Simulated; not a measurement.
The calculation used an electronic-structure code, DFT PBE, scalar-relativistic, plane waves, PAW. All cells share a 420 eV cutoff and Γ-centred k meshes spaced about 0.3 Å⁻¹ or finer (0.25 for metals, 2π included). No spin polarisation in the final relaxations.

All energies are static (0 K, no zero-point motion). All come from trial cells, and lower structures may exist.

**Question.** Order these relaxed structures of Si5PdW2 by energy, lowest first, with the energy over the lowest of them.
A. Space group P4/mmm (No. 123), tetragonal, a = 3.239 Å, c = 10.781 Å. Si on a site of symmetry 4mm is surrounded by 1 Si at 2.66 Å, 4 Pd at 2.71 Å, 4 W at 2.72 Å, 1 Si at 2.89 Å and 4 Si at 3.24 Å; Si on a second site of symmetry 4mm has 6 Si at 2.58–2.66 Å, 4 W at 2.58 Å and 4 Si at 3.24 Å; Pd is surrounded by 8 Si at 2.71 Å, 2 W at 2.90 Å and 4 Pd at 3.24 Å; W is surrounded by 9 Si at 2.49–2.72 Å, 1 Pd at 2.90 Å and 4 W at 3.24 Å; 1 more site not described.
B. Space group P4/mmm (No. 123), tetragonal, a = 3.246 Å, c = 10.692 Å. Si on a site of symmetry 4mm is surrounded by 1 W at 2.52 Å, 5 Si at 2.62–2.67 Å, 4 Pd at 2.64 Å and 4 Si at 3.25 Å; Si on a second site of symmetry 4mm has 4 W at 2.57 Å, 5 Si at 2.67 Å, 1 Pd at 2.68 Å and 4 Si at 3.25 Å; around Pd lie 10 Si at 2.64–2.68 Å and 4 Pd at 3.25 Å; W is surrounded by 5 Si at 2.52–2.57 Å, 4 Si at 2.75 Å, 1 W at 3.03 Å and 4 W at 3.25 Å; 1 more site not described.
C. Space group Cmmm (No. 65), orthorhombic, a = 6.708 Å, b = 10.851 Å, c = 3.156 Å. Si on a site of symmetry m is surrounded by 1 Si at 2.38 Å, 1 Si at 2.58 Å, 2 Pd at 2.59 Å and 4 W at 2.60–2.69 Å; Si on a site of symmetry mmm is surrounded by 4 Si at 2.38 Å and 4 W at 2.97 Å; Pd is surrounded by 8 Si at 2.59 Å, 2 W at 2.91 Å and 2 Pd at 3.16 Å; W has 8 Si at 2.60–2.69 Å, 1 Pd at 2.91 Å, 2 Si at 2.97 Å, 2 W at 3.16 Å and 2 W at 3.38 Å.

**Answer.** B (0 meV/atom), A (87 meV/atom), C (168 meV/atom). Forms: B P4/mmm; A P4/mmm; C Cmmm. Counting Si atoms around Pd and W (those within 1.25 times the shortest such distance or 1.15 times the sum of covalent radii; a plus sign parts nearer from farther groups): B has Pd 10, W 9; A has Pd 8, W 9; C has Pd 8, W 8+2. C holds Si–Si units of three or more atoms (shortest 2.38 Å) (bonds between like non-metal atoms; other contacts aren't counted).

Spin–orbit coupling, which can matter for W, is left out. Cells relaxed within their symmetry can be saddle points. Some candidate types were left out of the draw beforehand, so a known form may be missing.

Cost: 6 of the runs behind this (PBE cell relaxation; inputs of 8 atoms) took 34 s to 3.2 min of wall time each (median 2.1 min), on one thread of Intel Xeon at 2.7 GHz. Launch command: `dft run input.yaml --threads 1 --pin off --max-ram 2560MiB --backend cpu --events-out ev --progress --plain --runs-dir out`. The hosts were shared, and the program was a development build.
